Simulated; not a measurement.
# Stability checks on a candidate for Cr₂Si₆Mo

The structure comes from a generated guess, relaxed at this level; another structure or a mixture of phases may lie lower.

Computed with an electronic-structure code, DFT PBE, scalar-relativistic, plane waves, PAW. The final run on the 9-atom cell used 420 eV, a Γ-centred 10×10×10 mesh, 0.10 eV smearing and no spin polarisation.

```cif
data_structure
_symmetry_space_group_name_H-M 'P 1'
_symmetry_Int_Tables_number 1
_cell_length_a 7.6669
_cell_length_b 7.0007
_cell_length_c 4.4281
_cell_angle_alpha 80.870
_cell_angle_beta 64.363
_cell_angle_gamma 34.767
_cell_volume 112.88
loop_
_atom_site_label
_atom_site_type_symbol
_atom_site_fract_x
_atom_site_fract_y
_atom_site_fract_z
_atom_site_occupancy
Cr1 Cr 0.66742 0.66742 0.33258 1
Cr2 Cr 0.33258 0.33258 0.66742 1
Si1 Si 0.33328 0.00549 0.99451 1
Si2 Si 0.66338 0.33662 0.66338 1
Si3 Si 0.99451 0.66672 0.33328 1
Si4 Si 0.00549 0.33328 0.66672 1
Si5 Si 0.33662 0.66338 0.33662 1
Si6 Si 0.66672 0.99451 0.00549 1
Mo1 Mo 0.00000 0.00000 0.00000 1
```

Energies over the elements count from the elements' standard structures at the same level, with no fitted energy shifts.

Question: These tests were run: energy against the elements; random kick, then relaxation without symmetry; phonons on a 2×2×2 q mesh. What do they show?

Answer:

```json
{"test": "energy against the elements", "result": "−0.39 eV/atom"}
{"test": "random kick, then relaxation without symmetry", "result": "returns"}
{"test": "phonons on a 2×2×2 q mesh", "result": "no imaginary mode on the mesh"}
```

It fails none of these tests. Whether a mixture of other phases lies lower isn't tested here.

Trial moments died out on the coarse mesh, so the last step has no spin; another magnetic start might hold. The kick test ran on a coarse mesh. The run for the phonons used a 10×10×10 k mesh and Fermi–Dirac smearing of 0.15 eV.

Wall-clock times, where recorded: PBE single point (9 atoms), 11 s; PBE cell relaxation (3 runs, 9 atoms), 13 to 46 s each; PBE phonon run, 55 min. They ran on 4 threads of Intel Xeon at 2.7 GHz. Launch command: `dft run input.yaml --threads 4 --pin off --max-ram 8192MiB --backend cpu --events-out ev --progress --plain --runs-dir out`. The times give a sense of scale, and aren't a controlled comparison. The hosts were shared, so the times are rough. The program was a development build.
